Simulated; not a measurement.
**Na3P: energy against volume in PBE, exact exchange and the RPA**

An exercise on one series of results from a longer session: the logs are not shown, and one member is left open.

The runs shown are made with an electronic-structure code. PBE orbitals, norm-conserving pseudopotentials, plane waves. All values are calculated for a non-magnetic cell, which may be hypothetical.

## The structure to begin with

The cell was relaxed beforehand with r2SCAN; volume changes: +0 %, -5 %, +5 %, -10 %, +10 %.

The symmetry is Fm-3m (No. 225, cubic); a = 6.916 Å in the conventional setting, 20.68 Å³ an atom. Na has 4 Na at 2.99 Å and 4 P at 2.99 Å; Na has 8 Na at 2.99 Å; P has 8 Na at 2.99 Å.

Structure file:

```cif
data_structure
_symmetry_space_group_name_H-M 'P 1'
_symmetry_Int_Tables_number 1
_cell_length_a 4.8905
_cell_length_b 4.8905
_cell_length_c 4.8905
_cell_angle_alpha 60.000
_cell_angle_beta 60.000
_cell_angle_gamma 60.000
_cell_volume 82.71
loop_
_atom_site_label
_atom_site_type_symbol
_atom_site_fract_x
_atom_site_fract_y
_atom_site_fract_z
_atom_site_occupancy
Na1 Na 0.25000 0.25000 0.25000 1
Na2 Na 0.75000 0.75000 0.75000 1
Na3 Na 0.50000 0.50000 0.50000 1
P1 P 0.00000 0.00000 0.00000 1
```

The first run:

Contents of input.yaml:

```yaml
crystal:
  lattice:
    - [0.0, 3.45812193, 3.45812193]
    - [3.45812193, 0.0, 3.45812193]
    - [3.45812193, 3.45812193, 0.0]
  atoms:
    - { symbol: Na, position: [0.25, 0.25, 0.25] }
    - { symbol: Na, position: [0.75, 0.75, 0.75] }
    - { symbol: Na, position: [0.5, 0.5, 0.5] }
    - { symbol: P, position: [0.0, 0.0, 0.0] }
kpoints:
  mp_grid: { grid: [4, 4, 4] }
hamiltonian:
  xc: pbe
  pseudopotentials: { kind: nc }
scf:
  occupations: { method: fixed }
output:
  rpa_energy:
    ecut_chi_ladder: [146, 164, 182, 202, 222]
    long_wavelength: optical_limit
basis:
  ecutwfc: 1197.300995
```

Among the steps run: The unscaled cell; Volume -5 %; Volume +5 %; Volume -10 %; Volume +10 %.

One of the session's tables, all rows but one given; the rest of the session is left out.

It belongs to the step «The three curves». Energies in meV/atom from the unscaled cell:

```
volume (Å³/atom)   PBE  exact exchange  EXX+RPA  RPA correlation
          18.609  35.8            41.1      7.6            -33.5
          19.643     ?               ?        ?                ?
          20.677   0.0             0.0      0.0              0.0
          22.745   5.0             5.8     17.0             11.2
```

Q: Estimate the row for volume (Å³/atom) = 19.643 from the others.

Worked estimate for «PBE». A straight line through the neighbours (18.609, 35.8) and (20.677, 0.0) gives 35.8 + (0.0 − 35.8) × (19.643 − 18.609) / (20.677 − 18.609) = 17.9; a parabola fitted to 3 rows on both sides gives 12.8.

As computed: PBE: 11.4; exact exchange: 13.1; EXX+RPA: -3.2; RPA correlation: -16.3. In «PBE» the line misses by +6.5 and the parabola by +1.4.

What this shows: RPA correlation grows stronger on compression, so it pulls the cell in against exact exchange alone. The log puts the extrapolation error of each correlation energy at up to 137 meV/atom, against 20 meV/atom for the whole EXX+RPA curve; part of it cancels between volumes. The 4×4×4 mesh and the pseudopotentials limit these values, and the core-valence term stays semilocal.

Caveats from the session: Warnings in the runs' records: eigensolver not converged.

Cost: 5 timed runs behind this (inputs of 4 atoms) took 3.3 to 5 min of wall time each (median 4.1 min), on one NVIDIA H100 GPU, with 2 threads of AMD EPYC 7R13 (Zen 3). The hosts were shared, so the times are rough. The program was a development build.
